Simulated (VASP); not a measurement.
Crystal: TlBr.

```
CELL_PARAMETERS angstrom
0.00000 2.70646 2.70646
2.70646 0.00000 2.70646
2.70646 2.70646 0.00000
ATOMIC_POSITIONS crystal
Tl 0.00000 0.00000 0.00000
Br 0.50000 0.50000 0.50000
```

The cell was built by a generator and needn't be a form met in nature.

```yaml
Program: VASP 6.6.1
Task: relaxation of cell and atoms
Functional: PBE
Potentials_or_basis: VASP PAW PBE potentials, release 64 (Tl_d, Br)
Cutoff: 600 eV
k_mesh: 8 × 8 × 8
Occupations: fermi-dirac, width 0.02 eV
Spin: no spin polarisation
```

At the start: pressure 54.8 GPa; volume 19.82 Å³/atom.

Task: Where does the relaxation end?

Result: Over 22 steps the energy falls by 1722.2 meV/atom and the volume is 38.57 Å³/atom (+94.6 %); space group Fm-3m (No. 225, to 0.05 Å).

Step by step:
```
step  energy change (eV)  largest force (eV/Å)  pressure (GPa)  volume (Å³)
   1              0.0000                0.0000           54.83        39.65
   2             -3.3251                0.0000           -2.06        92.71
   3             -3.4192                0.0000            1.56        71.63
   4             -3.4422                0.0000           -0.38        78.99
   5             -3.4444                0.0000           -0.04        77.40
   6             -3.4440                0.0000            0.17        76.47
   7             -3.4440                0.0000            0.18        76.48
   8             -3.4440                0.0000            0.17        76.48
   9             -3.4440                0.0000            0.17        76.48
  10             -3.4440                0.0000            0.17        76.48
  11             -3.4440                0.0000            0.17        76.48
  12             -3.4440                0.0000            0.17        76.48
  13             -3.4440                0.0000            0.17        76.49
  14             -3.4440                0.0000            0.17        76.49
  15             -3.4440                0.0000            0.18        76.49
  16             -3.4440                0.0000            0.19        76.49
  17             -3.4440                0.0000            0.16        76.50
  18             -3.4441                0.0000            0.16        76.52
  19             -3.4441                0.0000            0.16        76.57
  20             -3.4442                0.0000            0.12        76.65
  21             -3.4443                0.0000            0.08        76.81
  22             -3.4444                0.0000            0.01        77.14
```

Final structure:
```yaml
crystal:
  lattice:
    - [0.00000, 3.37875, 3.37875]
    - [3.37875, 0.00000, 3.37875]
    - [3.37875, 3.37875, 0.00000]
  atoms:
    - { symbol: Tl, position: [0.00000, 0.00000, 0.00000] }
    - { symbol: Br, position: [0.50000, 0.50000, 0.50000] }
```

Caveat: the volume moved by over 15 % at a fixed basis, so the end points are rough.

The PBE cell relaxation behind this (2 atoms in its input) took 2.2 min of wall time on one MPI rank of AMD EPYC 7R13 (Zen 3). Command: `mpirun -np 1 vasp_std > vasp.out`. The host was shared, so the time is rough.
